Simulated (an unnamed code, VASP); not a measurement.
# AlH3: VASP beside the unnamed code

```
Al H
1.0
     2.63840    0.00000    0.00000
     0.00000    2.63840    0.00000
     0.00000    0.00000    5.55123
Al H
1 3
Direct
  0.50000 0.50000 0.54140
  0.00000 0.00000 0.99494
  0.50000 0.00000 0.54853
  0.00000 0.50000 0.54853
```

Alike in both runs: task single point; functional PBE; k mesh 6 × 6 × 4; occupations gaussian, width 0.1 eV; no spin polarisation.

|  | VASP | unnamed code |
| --- | --- | --- |
| version | VASP 6.6.1 | unnamed code |
| potentials or method | VASP PAW PBE potentials, release 64 (Al, H) | scalar-relativistic, plane waves, PAW |
| plane-wave cutoff (eV) | 520 | 420 |
| valence electrons in the cell | 6 | 6 |

The unnamed code gave:

| Quantity | Value |
| --- | --- |
| gap on the k mesh at the Fermi level (eV) | none |
| rms of the force components (eV/Å) | 0.100 |

Problem. What did VASP give for the same quantities?

Solution. gap on the k mesh at the Fermi level (eV): none; rms of the force components (eV/Å): 0.101.

Atom by atom the forces differ by 0.002 eV/Å (rms over components). A gap of «none» marks a metal or a gap that the smearing closes.

Caveats: the k mesh is coarse (spacing up to 0.40 Å⁻¹), so the values aren't converged.

Cost of the runs:

|  | VASP | unnamed code |
| --- | --- | --- |
| wall time | not given | 1.2 s |
| run on | 1 core | 1 thread |
| processor | AMD EPYC 7R13 | Arm Neoverse V2 |
| launch command | `mpirun -np 1 vasp_std > vasp.out` | `dft run input.yaml --threads 1 --pin off --max-ram 2560MiB --backend cpu --events-out ev --progress --plain --runs-dir out` |

Each run was timed once on a shared host, so it is rough. A run may also have computed things that aren't shown. The unnamed code was a development build. These times show the scale of the cost.
